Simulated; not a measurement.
# What a trial cell of CsHO relaxes into

Computed with DFT PBE, scalar-relativistic, plane waves, PAW. Cutoff 420 eV, Γ-centred k mesh, Gaussian smearing, no spin polarisation in the final step.

A relaxed cell is given with its space group left out.

```yaml
crystal:
  lattice:
    - [3.46553, 0.00000, 0.00000]
    - [0.00000, 3.46553, 0.00000]
    - [0.00000, 0.00000, 9.00174]
  atoms:
    - { symbol: Cs, position: [0.00000, 0.50000, 0.24167] }
    - { symbol: Cs, position: [0.50000, 0.00000, 0.75833] }
    - { symbol: H, position: [0.00000, 0.00000, 0.00000] }
    - { symbol: H, position: [0.50000, 0.50000, 0.00000] }
    - { symbol: O, position: [0.00000, 0.50000, 0.92332] }
    - { symbol: O, position: [0.50000, 0.00000, 0.07668] }
```

Formation energies are uncorrected and refer to the elements' standard structures at the same level (H₂, O₂ as molecules).

**Question.** What space group does it have?

**Answer.** P4/nmm (No. 129). Conventional cell: a = 3.466 Å, c = 9.002 Å. Cs is coordinated by 4 H at 2.78 Å, 5 O at 2.87 Å and 4 Cs at 3.47 Å; H is coordinated by 4 O at 1.87 Å; O has 4 H at 1.87 Å.

**Question.** How far does it lie from the elements in energy?

**Answer.** -0.107 eV/atom.

**Question.** Is it a metal?

**Answer.** No, the gap on the 10×10×4 mesh is 0.58 eV.

The final run used a 10×10×4 mesh on its 6-atom cell and 0.02 eV smearing. The cell came from a trial start, so CsHO may not exist in this structure.

Cost: 4 runs of about 7.8 core-minutes in all, on AMD EPYC 7571 (shared hosts).